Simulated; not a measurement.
## SrTiO3 (Pm-3m) at 2 levels of theory

One geometry, relaxed with PBE; plane waves with PAW potentials, scalar-relativistic. No spin polarisation. Gaps are the least over mesh and band path; pressure is positive in compression, and isn't given for hybrids.

```cif
data_structure
_symmetry_space_group_name_H-M 'Pm-3m'
_symmetry_Int_Tables_number 221
_cell_length_a 3.9363
_cell_length_b 3.9363
_cell_length_c 3.9363
_cell_angle_alpha 90.000
_cell_angle_beta 90.000
_cell_angle_gamma 90.000
_cell_volume 60.99
loop_
_atom_site_label
_atom_site_type_symbol
_atom_site_symmetry_multiplicity
_atom_site_Wyckoff_symbol
_atom_site_fract_x
_atom_site_fract_y
_atom_site_fract_z
_atom_site_occupancy
Sr1 Sr 1 b 0.50000 0.50000 0.50000 1
Ti1 Ti 1 a 0.00000 0.00000 0.00000 1
O1 O 3 d 0.00000 0.00000 0.50000 1
```

```json
{"level": "PBE", "cutoff (eV)": "420", "k mesh": "8×8×8", "gap (eV)": "1.84", "pressure (GPa)": "0.0"}
```

**Question.** What comes out on the same cell with HSE06?

**Answer.**
| level | cutoff (eV) | k mesh | gap (eV) | pressure (GPa) |
| --- | --- | --- | --- | --- |
| HSE06 | 420 | 4×4×4 | 3.26 | - |

The cell was reached from a generator's guess, though it ends in a space group that the Crystallography Open Database lists for this formula.

Wall times with 5 atoms in the input, where recorded: PBE cell relaxation, 12 s; PBE single point, 49 s; HSE06 single point, 3.8 min. They ran on one thread of Arm Neoverse V1. Each time covers all that its run computed. The hosts were shared with other jobs. The program was a development build.
